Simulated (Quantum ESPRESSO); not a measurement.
MoSe2, 3 atoms in the cell. The structure is trigonal, space group R-3m (No. 166). Conventional cell: a = 3.864 Å, b = 3.864 Å, c = 17.524 Å, α = 90.00°, β = 90.00°, γ = 120.00°. Mo (site symmetry -3m) has 6 Se at 2.65 Å as nearest neighbours. Se (site symmetry 3m) has 3 Mo at 2.65 Å as nearest neighbours. The cell was built by a generator and needn't be a form met in nature.

```yaml
Program: Quantum ESPRESSO 7.5
Task: single point
Functional: PBE
Potentials_or_basis: GBRV 1.5 PBE
Cutoff: 612 eV
Density_cutoff: 4898 eV
k_mesh: 3 × 3 × 3
Occupations: gaussian, width 0.05 eV
Spin: collinear spin, ferromagnetic start
Starting_moments: "[2.0, 0.0, 0.0] μB"
Hubbard_terms: Mo d U = 7 eV
Hubbard_projectors: ortho-atomic
Double: 4
Magnetic_state_asked_for: free
Moments_locked: none
Start_of_the_occupations: atomic
Formal_shell_electrons: 1 d2
Mixing_beta: 0.3
SCF_threshold: 1.2e-07 Ry
Most_SCF_iterations: 120
Mixing_ndim: 12
```

Potentials or basis: GBRV 1.5 PBE.

Command:

```sh
$ OMP_NUM_THREADS=1 pw.x -in pw.in > pw.out
```

Hardware: 1 thread of Arm Neoverse V1, on a shared host.

**Question.** Estimate the wall time of this run.

**Answer.** Run time: 69 s on 1 thread of Arm Neoverse V1, on a shared host, peak memory 0.29 GiB. Counts: scf iterations 13, bands 23, k points 6, g dense 58741.
